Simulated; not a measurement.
**Ag started on a Ta site in cubic perovskite KTaO3, 40 atoms, charge −2**

All numbers come from an electronic-structure code (PAW, plane waves, no spin–orbit coupling) at the single k point (¼, ¼, ¼) without its symmetry partners. The atoms were relaxed with PBEsol in a fixed cell; other functionals are single points on those atoms unless said otherwise. The valence top and gap of the host come from its small cell on a dense mesh, with the band extrema sought between the mesh points, lined up by the mean potential, PBEsol gap 2.13 eV, HSE06 gap 3.59 eV. The charge correction uses an assumed dielectric constant of 200.

Cell: a = 7.971 Å, b = 7.971 Å, c = 7.971 Å, α = 90.00°, β = 90.00°, γ = 90.00°.

Nearest atoms after relaxation, from the placed atom (for vacancies from the middle of the vacant sites): O at 2.09 Å, O at 2.09 Å, O at 2.09 Å, O at 2.09 Å, O at 2.09 Å, O at 2.10 Å, K at 3.36 Å, K at 3.36 Å.

Chemical potentials μ are those of reference phases of the elements at zero temperature by the same functional (the usual solids, diamond for C, grey Sn, and the molecules H2, N2, O2, F2, Cl2, Br2 and S8).

| functional | E(defect) − E(host) − Σ nμ + q·E_VBM (eV) | monopole (eV) | alignment (eV) | formation energy at E_F = VBM (eV) | moment (μB) | wall time, shared host |
| --- | --- | --- | --- | --- | --- | --- |
| PBEsol | 13.83 | 0.05 | 0.14 | 14.02 | 2.0 | 30 s on 7 threads of Neoverse-V2 (relaxation) |
| HSE06 | 16.57 | 0.05 | 0.19 | 16.81 | 2.0 | 2.9 min on 7 threads of Neoverse-V2 |

(1) How does the monopole term follow by hand for this cubic cell?

HSE06 one-electron levels near the gap (the ten most localised at most), from the host's valence top, not corrected for the charge's images:

| level (eV) | spin | filling | atoms sharing it | element of the atom with most weight |
| --- | --- | --- | --- | --- |
| -0.18 | up | 1.00 | 14.5 | spread |
| -0.18 | up | 1.00 | 14.6 | spread |
| -0.11 | up | 1.00 | 19.2 | spread |
| -0.08 | down | 1.00 | 14.1 | spread |
| -0.08 | down | 1.00 | 14.3 | spread |
| -0.02 | down | 1.00 | 18.7 | spread |
| 0.59 | up | 1.00 | 5.4 | Ag |
| 0.60 | up | 1.00 | 5.4 | Ag |
| 3.32 | down | 0.00 | 4.0 | Ag |
| 3.32 | down | 0.00 | 4.0 | Ag |

PBEsol tends to spread a hole over several anions where a hybrid would trap it on one, and single points on PBEsol atoms lack that distortion.

All elements are taken at their own reference at once; growth conditions shift these energies, within the limits that competing phases set.

The ideal cubic host may itself distort, and that gain is in these energies.

One k point and a cell of this size can leave errors of several tenths of an eV in such numbers.

## Answers

(1) q²·α·e²/(4πε₀)/(2εL) with the Madelung constant α = 2.837 and e²/4πε₀ = 14.40 eV·Å: 4 × 2.837 × 14.40 / (2 × 200 × 7.971) = 0.05 eV.
